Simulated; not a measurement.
Tb₂Tl: a bulk modulus from differences

The structure comes from a generated guess, relaxed at this level; another structure or a mixture of phases may lie lower.

These are results of DFT PBE, scalar-relativistic, plane waves, PAW, and for the lanthanide a 4f-in-core norm-conserving potential, not measurements. Cutoff 690 eV, Γ-centred 8×8×4 mesh (6-atom cell), Gaussian smearing of 0.10 eV, no spin polarisation.

```cif
data_structure
_symmetry_space_group_name_H-M 'P4/nmm:1'
_symmetry_Int_Tables_number 129
_cell_length_a 4.6252
_cell_length_b 4.6252
_cell_length_c 8.3602
_cell_angle_alpha 90.000
_cell_angle_beta 90.000
_cell_angle_gamma 90.000
_cell_volume 178.84
loop_
_atom_site_label
_atom_site_type_symbol
_atom_site_symmetry_multiplicity
_atom_site_Wyckoff_symbol
_atom_site_fract_x
_atom_site_fract_y
_atom_site_fract_z
_atom_site_occupancy
Tb1 Tb 2 c 0.00000 0.50000 0.35378 1
Tb2 Tb 2 a 0.00000 0.00000 0.00000 1
Tl1 Tl 2 c 0.00000 0.50000 0.72607 1
```

The cell was set to several volumes, with shape and atoms relaxed at each where symmetry leaves them free. Pressure is positive in compression, and energies count from the lowest row. No row has a gap on its mesh.

```
row  V (Å³/atom)  P (GPa)  ΔE (meV/atom)
  1       26.231     8.42           83.8
  2       27.125        ?              ?
  3       28.019     3.54           18.5
  4       28.913     1.64            4.3
  5       29.807     0.01            0.0
  6       30.702    -1.37            4.0
  7       31.596    -2.55           15.2
  8       32.788    -3.84           39.3
```

Task: Find B = −V·ΔP/ΔV from rows 4 and 6 and from rows 1 and 3, and from the two its slope B′ and its value B0 at zero pressure.

Result: Rows 4 and 6 give −(28.913 + 30.702)/2 × (-1.37 − (1.64))/(30.702 − 28.913) = 50.2 GPa at a mean pressure of 0.13 GPa. Rows 1 and 3 give −(26.231 + 28.019)/2 × (3.54 − (8.42))/(28.019 − 26.231) = 74.0 GPa at a mean pressure of 5.98 GPa. So B′ = (74.0 − 50.2)/(5.98 − (0.13)) = 4.07 and B0 = 50.2 − 4.07 × (0.13) = 49.7 GPa. A third-order Birch–Murnaghan fit to all the energies gives B0 = 49.9 GPa and B′ = 4.4.

Task: Estimate the pressure and energy of row 2.

Result: From row 5, V0 = 29.807 × (1 + (0.01)/49.7) = 29.813 Å³/atom. Murnaghan's form P = (B0/B′)·[(V0/V)^B′ − 1] gives (49.7/4.07) × [(29.813/27.125)^4.07 − 1] = 5.73 GPa; the computed pressure is 5.79 GPa, so the estimate is off by -0.06 GPa. The work of compression from row 3, with the mean of the two pressures, gives ΔE = 18.5 + (5.73 + 3.54)/2 × (28.019 − 27.125)/160.2 × 1000 = 44.4 meV/atom (1 eV/Å³ = 160.2 GPa); the computed value is 44.3 meV/atom.

Spin–orbit coupling, which can matter for Tl, is left out. All volumes keep the k mesh of the relaxed cell. A later test with randomly moved atoms came back to the same energy, though modes that don't fit the test's cell weren't probed.

The lanthanide is trivalent by construction, without f bands, f moments or other valences.

Wall times with 6 atoms in the input, where recorded: PBE cell relaxation (2 runs), 2.3 to 7.9 min each; PBE fixed-volume relaxation (7 runs), 4.8 to 7 min each. They ran on one thread of Intel Xeon at 2.5 GHz (Skylake/Cascade Lake). Launch command: `dft run input.yaml --threads 1 --pin off --max-ram 2816MiB --backend cpu --events-out ev --progress --plain --runs-dir out`. The times give a sense of scale, and aren't a controlled comparison. The hosts were shared, and the program was a development build.
